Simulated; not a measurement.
All numbers below come from DFT PBE, scalar-relativistic, plane waves, PAW. All cells share a 420 eV cutoff and Γ-centred k meshes spaced at most about 0.3 Å⁻¹ (2π included). No spin polarisation.

Temperature and zero-point effects are left out.

Two forms of Zn4Se3S were relaxed alike.

A. Space group Pmm2 (No. 25), orthorhombic, a = 4.002 Å, b = 8.009 Å, c = 5.657 Å. Around Zn on a site of symmetry m lie 1 S at 2.37 Å and 3 Se at 2.47–2.49 Å; Zn on a site of symmetry mm2 is surrounded by 2 S at 2.39 Å and 2 Se at 2.48 Å; Zn on a second site of symmetry mm2 has 4 Se at 2.47 Å; around Se on a site of symmetry m lie 4 Zn at 2.47–2.48 Å; S is surrounded by 4 Zn at 2.37–2.39 Å; 1 more site not described.

B. Space group P-4m2 (No. 115), tetragonal, a = 4.003 Å, c = 11.316 Å. Zn on its first site is surrounded by 2 S at 2.39 Å and 2 Se at 2.47 Å; around Zn on its second site lie 4 Se at 2.47 Å; Se on a site of symmetry 2mm has 4 Zn at 2.47 Å; Se on a site of symmetry -4m2 is surrounded by 4 Zn at 2.47 Å; S is surrounded by 4 Zn at 2.39 Å.

Task: Which arrangement of the elements on these sites is preferred, and by what margin?

Result: They are level within the accuracy (under 1 meV/atom apart). The two share one framework of sites and differ in which element sits where. A has Se and S ordered on zinc blende sites, space group Pmm2 (No. 25), 22.7 Å³/atom and a gap of 1.28 eV on its mesh; B has Se and S ordered on zinc blende sites, space group P-4m2 (No. 115), 22.7 Å³/atom and a gap of 1.30 eV. Counting S or Se atoms around Zn (for each partner element, those within 1.25 times its shortest distance or 1.15 times the sum of covalent radii, where it is the nearest in units of that sum or under 1.3), A and B both have Zn 4. Both come from invented guesses.

Kohn–Sham gaps at this level usually fall short of measured ones. Cells relaxed within their symmetry can be saddle points.
